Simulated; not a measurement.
## Convergence of EuAs

```xyz
2
Lattice="0.0000 3.3591 3.3591 3.3591 0.0000 3.3591 3.3591 3.3591 0.0000" Properties=species:S:1:pos:R:3 pbc="T T T"
Eu    0.0000    0.0000    0.0000
As    1.6795    1.6795    1.6795
```

Atom numbers follow the list: Eu1, As2.

The structure comes from a relaxation in the same program, started in the zincblende type, and has space group F-43m. Whether it is a known phase or the ground state wasn't checked.

Where the f shell is localised, expect the real compound to differ from this run without U.

Other magnetic orders may lie lower; this is the state that the run reached.

No spin–orbit coupling, which matters for the heavy atoms here.

Level of theory: DFT, PBE, all-electron LAPW, scalar-relativistic.

Numerical set-up: a Γ-centred 9×9×9 k mesh, Fermi–Dirac smearing of 0.05 eV, basis error target 1 meV/atom, spin-polarised from start moments Eu1 7 μB. One setting is then changed at a time.

| k mesh | free energy less the base's (meV/atom) | P (GPa) | moment (μB) | cutoff chosen (eV) |
| --- | --- | --- | --- | --- |
| 9×9×9 (base) | 0.0 | 0.06 | 6.015 | 246 |
| 3×3×3 | 2.9 | ? | 6.002 | 246 |
| 4×4×4 | ? | 0.08 | 6.036 | 246 |
| 7×7×7 | 0.0 | 0.06 | 6.014 | 246 |
| 13×13×13 | 0.0 | 0.06 | 6.015 | 246 |

**Question.** Fill in "P (GPa)" for the row "3×3×3".

**Answer.** 0.16.

**Question.** What belongs in the row "4×4×4", column "free energy less the base's (meV/atom)"?

**Answer.** 0.9.

Run times: 5 timed runs behind this (inputs of 2 atoms) took 17 s to 2.8 min of wall time each (median 52 s), on one thread (processor not recorded). The program was a development build.
